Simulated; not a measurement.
The calculation used an electronic-structure code, DFT PBE, scalar-relativistic, plane waves, PAW. Settings: cutoff 420 eV, Γ-centred meshes spaced at most about 0.3 Å⁻¹, and about 0.25 Å⁻¹ or finer for metals (2π included), Gaussian smearing. No spin polarisation.

Temperature and zero-point effects are left out.

Two relaxed structures of Ta₃W₂:

A. Space group Fmmm (No. 69), orthorhombic, a = 3.250 Å, b = 4.654 Å, c = 22.840 Å. Around Ta on a site of symmetry mmm lie 4 W at 2.78 Å, 4 Ta at 2.84 Å, 4 W at 3.24 Å and 2 Ta at 3.25 Å; Ta on a site of symmetry mm2 is surrounded by 2 W at 2.78 Å, 6 Ta at 2.84–2.89 Å, 2 W at 3.24 Å and 4 Ta at 3.25–3.34 Å; around W lie 4 Ta at 2.78 Å, 4 W at 2.84 Å, 4 Ta at 3.24 Å and 2 W at 3.25 Å.

B. Space group I4/mmm (No. 139), tetragonal, a = 3.236 Å, c = 16.522 Å. Around Ta on a site of symmetry 4mm lie 4 W at 2.82 Å, 4 Ta at 2.86 Å, 1 W at 3.19 Å, 4 Ta at 3.24 Å and 1 Ta at 3.43 Å; Ta on a site of symmetry 4/mmm has 8 Ta at 2.86 Å, 4 Ta at 3.24 Å and 2 W at 3.36 Å; around W lie 4 W at 2.76 Å, 4 Ta at 2.82 Å, 2 Ta at 3.19–3.36 Å and 4 W at 3.24 Å.

Question: Which is lower in energy, and by how much?

Answer: B is lower, by 13 meV/atom. A has Ta and W ordered on bcc sites, space group Fmmm (No. 69), 17.3 Å³/atom and no gap on its mesh; B has Ta and W ordered on bcc sites, space group I4/mmm (No. 139), 17.3 Å³/atom and no gap. Both come from invented guesses. Shaken at random and relaxed again, A came back. The lowest form computed isn't among them: it has Ta and W ordered on bcc sites, space group I4/mmm (No. 139), 17.3 Å³/atom and lies 25 meV/atom below the best shown. Checks on B: no imaginary mode at Γ (other wave vectors untested).

For metals, differences of a few meV/atom aren't resolved. These runs have no spin–orbit coupling, which can matter for Ta and W. Cells without such a test can be saddle points. Some types were kept out of the candidates beforehand, so the set may lack a known form.
